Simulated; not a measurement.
An input:

```yaml
crystal:
  lattice:
    - [0.0, 1.9857786782, 1.9857786782]
    - [1.9857786782, 0.0, 1.9857786782]
    - [1.9857786782, 1.9857786782, 0.0]
  atoms:
    - { symbol: Pt, position: [0.0, 0.0, 0.0] }
hamiltonian:
  xc: pbe
  pseudopotentials:
    kind: paw
    paw:
      Pt: "pseudopotentials/Pt.paw"
basis:
  ecutwfc: 420
  fft_grid_basis: typed
kpoints:
  mp_grid: { grid: [22, 22, 22], shift: [0, 0, 0] }
magnetization:
  spin_polarized: false
scf:
  occupations: { method: fermi_dirac, width: 0.1 }
```

Output

```
Engine: dft, x86_64-unknown-linux-gnu
Pseudopotentials: kind: paw
Pseudopotential: Pt, paw, valence charge 18, recommended cutoff 420 eV (normal) 
Functional definition: PBE
  parameter kappa = 0.804
  parameter beta = 0.06672455060314922
  exchange = pbe_x(kappa = kappa, mu = beta*pi^2/3)
  correlation = pbe_c(beta = beta)
Crystal: 1 atoms, lattice volume = 15.661 Å³
Basis set: ecut = 420 eV, 331 PW (Γ)
Bands: 13, of which v1, the nominal top of the filled ones, is band 9 counted from 1 (8 counted from 0)
Symmetry: 48 space group operations
Space group: Fm-3m (ITA 225), of the structure as read, at distance tolerance 2.5e-5 Å
k-points: 328 of 10648
Non-local potential: Pt, projectors of the file, l = 0: 3, l = 1: 2, l = 2: 2, l = 3: 1
PAW form: soft (Blöchl's): semilocal exchange-correlation on the pseudo side does not see the compensation charge
PAW one-centre angular grid: Pt, 590 points (default); XC on 64 Gauss nodes
Initial density: superposition of atomic densities (neutral atoms: chi_scale 0, normalization atom), corrected by the library's trained network
Initial wavefunctions: pseudopotential atomic-orbital guess
Functional: x = pbe(κ = 0.804, μ = 0.2195149727645171), c = pbe(β = 0.06672455060314922)
SCF iter   1: F=—  HF=-12523.045340 eV  |F-HF|=—  |Δ(HF+E_count)|=         —  Δρ=3.03e-3  dr2=2.10e-4  ethr=1.77e-3  ⟨swp⟩=5.0  Hψ=23223  notcnv=0
SCF iter   2: F=—  HF=-12523.045751 eV  |F-HF|=—  |Δ(HF+E_count)|=   4.11e-4  Δρ=1.69e-3  dr2=7.37e-5  ethr=1.17e-6  ⟨swp⟩=2.3  Hψ=9554  notcnv=0
SCF iter   3: F=—  HF=-12523.045927 eV  |F-HF|=—  |Δ(HF+E_count)|=   1.76e-4  Δρ=3.11e-4  dr2=1.50e-5  ethr=4.10e-7  ⟨swp⟩=2.0  Hψ=5953  notcnv=0
SCF iter   4: F=—  HF=-12523.045923 eV  |F-HF|=—  |Δ(HF+E_count)|=   4.40e-6  Δρ=9.26e-5  dr2=7.04e-7  ethr=8.32e-8  ⟨swp⟩=2.6  Hψ=6056  notcnv=0
iter 5 did not close the SCF: its close was put off for the readings that it lacked (scf_convergence_deferred on its scf_iter line)
SCF iter   5: F=-12523.045923 eV  HF=-12523.045923 eV  |F-HF|=1.18e-9  |Δ(HF+E_count)|=   5.09e-8  Δρ=2.18e-5  dr2=2.64e-8  ethr=3.91e-9  ⟨swp⟩=2.2  Hψ=5789  notcnv=0
SCF iter   6: F=-12523.045923 eV  HF=-12523.045923 eV  |F-HF|=1.18e-9  |Δ(HF+E_count)|=   6.55e-9  Δρ=4.17e-6  dr2=2.16e-9  ethr=1.47e-10  ⟨swp⟩=1.0  Hψ=11476  notcnv=0
SCF 1 converged in 6 iterations: F = -12523.045923 eV  dr2 = 2.16e-9
SCF converged after 6 iterations
Free energy (F): -12523.045923 eV
Harris-Foulkes:  -12523.045923 eV  (|F-HF|=1.18e-9)
Internal energy: -12522.989754 eV  (E = F + TS)
E sigma→0 (E₀):  -12523.017838 eV
Entropy (-TS):   -0.056168 eV (-56.168 meV/atom)
Fermi energy:    22.261893 eV
--- Per-component energies (eV) ---
  E_band       = -145.780779
  E_kinetic    = 636.997642
  E_local      = -1510.974777  (includes V_loc(G=0)·N_el)
  E_nonlocal   = 199.828885
  E_hartree    = 559.618366
  E_xc         = -261.584423
  E_vxc        = -302.578882  (∫ρ·V_xc dr)
  E_paw        = -9453.901091  (= ΣΔE_a)
  E_vpaw       = -288.292403  (= ΣTr[D̂ρ^β])
  E_aug_tail   = 0.000203  (compensation charges beyond the density's cutoff)
  E_ewald      = -2692.974561
  E_smearing   = -0.056168  (= −TS)
  E_closure    = 0.000000  (closes the sum)
  Σ components = -12523.045923   (vs F -12523.045923, Δ=0.00e0)
```

Run time: the run behind this needed 4.2 s (wall time) on one thread (processor not recorded). The program was a development build.
